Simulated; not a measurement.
## Formation energy of HgS (rocksalt structure)

Level of theory: DFT, PBEsol, scalar-relativistic, no spin polarisation; plane waves to 420 eV with PAW datasets, 10×10×10 k-mesh, Gaussian smearing of 0.05 eV. The datasets are the program's generated set soft_2.

The start was a prototype's sites filled with these elements. The Crystallography Open Database lists the compound in space groups P3221, F-43m, so this is a trial structure.

The structure is cubic, space group Fm-3m (No. 225). The conventional cell has a = 5.454 Å, b = 5.454 Å, c = 5.454 Å, α = 90.00°, β = 90.00°, γ = 90.00°. Around Hg (site symmetry m-3m) lie 6 S at 2.73 Å. S (site symmetry m-3m) has 6 Hg at 2.73 Å as nearest neighbours. (Neighbours are counted to 15 % beyond the shortest distance.)

The elements were computed in their standard states with the same datasets, cutoff and functional. Total energies depend on the potentials used, so only differences within one code and one set of settings carry meaning.

Energy of the relaxed cell (2 atoms, smearing extrapolated to zero): -14553.033 eV. Elements, in eV/atom: Hg -13668.015, S -884.892.

Problem. What is the formation energy?

Solution. [-14553.033 − (1 × -13668.015 + 1 × -884.892)] / 2 = -0.06 eV/atom, or -6 kJ per mole of atoms.

The value is for 0 K, without zero-point energy. Uncorrected semilocal values for oxides, chalcogenides and halides often miss by tenths of an eV an atom. A negative value shows stability against the elements alone, not against other compounds or structures.

No spin–orbit coupling, a notable omission for heavy elements.

Cost: the PBEsol single point behind this (2 atoms in its input) needed 4 s of wall time on 4 threads (processor not recorded). Command: `dft run input.yaml --threads 4 --pin off --max-ram 4096MiB --backend cpu --events-out ev --progress --plain --runs-dir out`. The program was a development build.
